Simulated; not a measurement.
The calculation used DFT PBE, scalar-relativistic, plane waves, PAW, and for the lanthanide a 4f-in-core norm-conserving potential. All cells share a 660 eV cutoff and Γ-centred k meshes spaced about 0.3 Å⁻¹ or finer (0.25 for metals, 2π included). No spin polarisation.

Relaxed structures of PrPb5, with energies over the first row. Coordination counts all near atoms (those within 1.25 times the shortest distance at each site; a plus sign parts nearer from farther groups; a slash parts the counts of unlike sites).

| # | form | sites | V (Å³/atom) | coordination | ΔE (meV/atom) |
| --- | --- | --- | --- | --- | --- |
| 1 | P6/mmm | Pr 1b; Pb 4h, 1a | 31.5 | Pr 14, Pb 11/14 | 0 |
| 2 | P-62m | Pr 1b; Pb 3f, 2d | 31.4 | Pr 12, Pb 12 | 39 |
| 3 | R-3m | Pr 3b; Pb 9e, 6c | 33.0 | Pr 6+6, Pb 6+6/16 | 58 |
| 4 | F-43m | Pr 4b; Pb 16e, 4d | 32.8 | Pr 16, Pb 6+6/16 | 112 |
| 5 | CaCu5 type, P6/mmm | Pr 1a; Pb 2c, 3g | 34.5 | Pr 6+12, Pb 8/12 | 188 |

A further structure, relaxed alike:

```cif
data_structure
_symmetry_space_group_name_H-M 'R-3m:H'
_symmetry_Int_Tables_number 166
_cell_length_a 6.6407
_cell_length_b 6.6407
_cell_length_c 18.0704
_cell_angle_alpha 90.000
_cell_angle_beta 90.000
_cell_angle_gamma 120.000
_cell_volume 690.12
loop_
_atom_site_label
_atom_site_type_symbol
_atom_site_symmetry_multiplicity
_atom_site_Wyckoff_symbol
_atom_site_fract_x
_atom_site_fract_y
_atom_site_fract_z
_atom_site_occupancy
Pr1 Pr 3 b 0.66667 0.33333 0.83333 1
Pb1 Pb 9 d 0.16667 0.33333 0.83333 1
Pb2 Pb 6 c 0.33333 0.66667 0.98348 1
```

Question: Where does it fall in the ranking, and at what energy?

Answer: It is the highest, 230 meV/atom above row 1, with space group R-3m (No. 166) and 38.3 Å³/atom. Counting all near atoms, this cell has Pr 8, Pb 4+3/8 and row 1 has Pr 14, Pb 11/14. Pr is surrounded by 8 Pb at 3.31–3.32 Å; Pb on a site of symmetry 2/m has 2 Pr at 3.32 Å and 6 Pb at 3.32 Å; Pb on a site of symmetry 3m is surrounded by 1 Pr at 3.31 Å, 3 Pb at 3.32 Å and 3 Pb at 3.88 Å.

The k mesh leaves some 4 meV/atom of noise in the energy of each metallic cell. These runs have no spin–orbit coupling, which can matter for Pb. Cells relaxed within their symmetry can be saddle points.

The lanthanide is trivalent by construction, without f bands, f moments or other valences.

Wall time of the runs, where recorded: PBE cell relaxation (6 runs, 6 atoms), 57 s to 2.8 min each on one thread; PBE phonon run, 6.4 min on 3 threads. They ran on Intel Xeon Platinum 8488C (Sapphire Rapids). Launch command of the longest: `dft run input.yaml --threads 3 --pin off --max-ram 8448MiB --backend cpu --events-out ev --progress --plain --runs-dir out`. The times give a sense of scale, and aren't a controlled comparison. The hosts were shared, and the program was a development build.
